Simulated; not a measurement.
# Polymorphs of Sn₅C

These are results of DFT PBE, scalar-relativistic, plane waves, PAW, not measurements. All cells share a 420 eV cutoff and Γ-centred k meshes spaced at most about 0.3 Å⁻¹ (about 0.25 or finer for metals, 2π included). No spin polarisation.

Energies over the elements count from the elements' standard structures at the same level, with no fitted energy shifts. The references include grey tin.

All energies are static (0 K, no zero-point motion). Only the structures computed here compete, so a lower one can exist. C stands nearly free of neighbours here, and without spin polarisation the energy of such atoms comes out too high. The reference form of C is held partly by dispersion forces, which this level lacks.

Invented guesses were relaxed alike, and ends that match in structure were merged. ΔE counts from the first row. Coordination counts Sn atoms around C (those within 1.25 times the shortest such distance or 1.15 times the sum of covalent radii, 1.27 where that leaves under three; a plus sign parts nearer from farther groups; the shortest distance is added where it exceeds 1.18 times the sum of covalent radii). The ends were matched against large subsets of the Crystallography Open Database and the Materials Project, so a missing match doesn't prove that a structure is unreported.

```json
{"#": "1", "reached from": "Mg5Pb type (P-62m)", "type and space group": "P-62m (No. 189)", "atoms": "6", "Å³/atom": "25.6", "coordination": "C 6", "ΔE (meV/atom)": "0", "gap on mesh (eV)": "0.00", "in databases": "no match"}
{"#": "2", "reached from": "ErCu5 type (F-43m)", "type and space group": "F-43m (No. 216)", "atoms": "6", "Å³/atom": "27.0", "coordination": "C 16 from 3.6 Å", "ΔE (meV/atom)": "650", "gap on mesh (eV)": "0.00", "in databases": "no match"}
{"#": "3", "reached from": "SrAg5 type (P6/mmm)", "type and space group": "P6/mmm (No. 191)", "atoms": "6", "Å³/atom": "28.7", "coordination": "C 6+12 from 3.4 Å", "ΔE (meV/atom)": "692", "gap on mesh (eV)": "0.00", "in databases": "no match"}
```

The lowest: Space group P-62m (No. 189), hexagonal, a = 7.308 Å, c = 3.321 Å. Sn on a site of symmetry m2m has 2 C at 2.48 Å and 8 Sn at 3.19–3.32 Å; Sn on a site of symmetry -6 is surrounded by 8 Sn at 3.24–3.32 Å; C is surrounded by 6 Sn at 2.48 Å. Its energy over the elements is +0.61 eV/atom. A positive value: parting into the elements would lower its energy. An observed structure of this formula, if there is one, may be missing.

```cif
data_structure
_symmetry_space_group_name_H-M 'P-62m'
_symmetry_Int_Tables_number 189
_cell_length_a 7.3081
_cell_length_b 7.3081
_cell_length_c 3.3210
_cell_angle_alpha 90.000
_cell_angle_beta 90.000
_cell_angle_gamma 120.000
_cell_volume 153.61
loop_
_atom_site_label
_atom_site_type_symbol
_atom_site_symmetry_multiplicity
_atom_site_Wyckoff_symbol
_atom_site_fract_x
_atom_site_fract_y
_atom_site_fract_z
_atom_site_occupancy
Sn1 Sn 3 f 0.00000 0.74826 0.00000 1
Sn2 Sn 2 d 0.33333 0.66667 0.50000 1
C1 C 1 b 0.00000 0.00000 0.50000 1
```

The second: Space group F-43m (No. 216), cubic, a = 8.657 Å. Sn on a site of symmetry 3m is surrounded by 6 Sn at 3.05–3.07 Å, 3 C at 3.59 Å and 3 Sn at 3.59 Å; Sn on a site of symmetry -43m is surrounded by 12 Sn at 3.59 Å and 4 C at 3.75 Å; around C lie 16 Sn at 3.59–3.75 Å (long against covalent radii, as for large ions). Counting Sn atoms around C, the first has C 6 and the second has C 16 from 3.6 Å. Cells relaxed within their symmetry can be saddle points.

Space group F-43m (No. 216). a = 8.657 Å, b = 8.657 Å, c = 8.657 Å, α = 90.00°, β = 90.00°, γ = 90.00°
```
atom  site  symmetry       x       y       z
  Sn   16e       .3m  0.1254  0.3746  0.1254
  Sn    4d      -43m  0.2500  0.2500  0.7500
   C    4a      -43m  0.0000  0.0000  0.0000
```

Some types were kept out of the candidates beforehand, so the set may lack a known form.
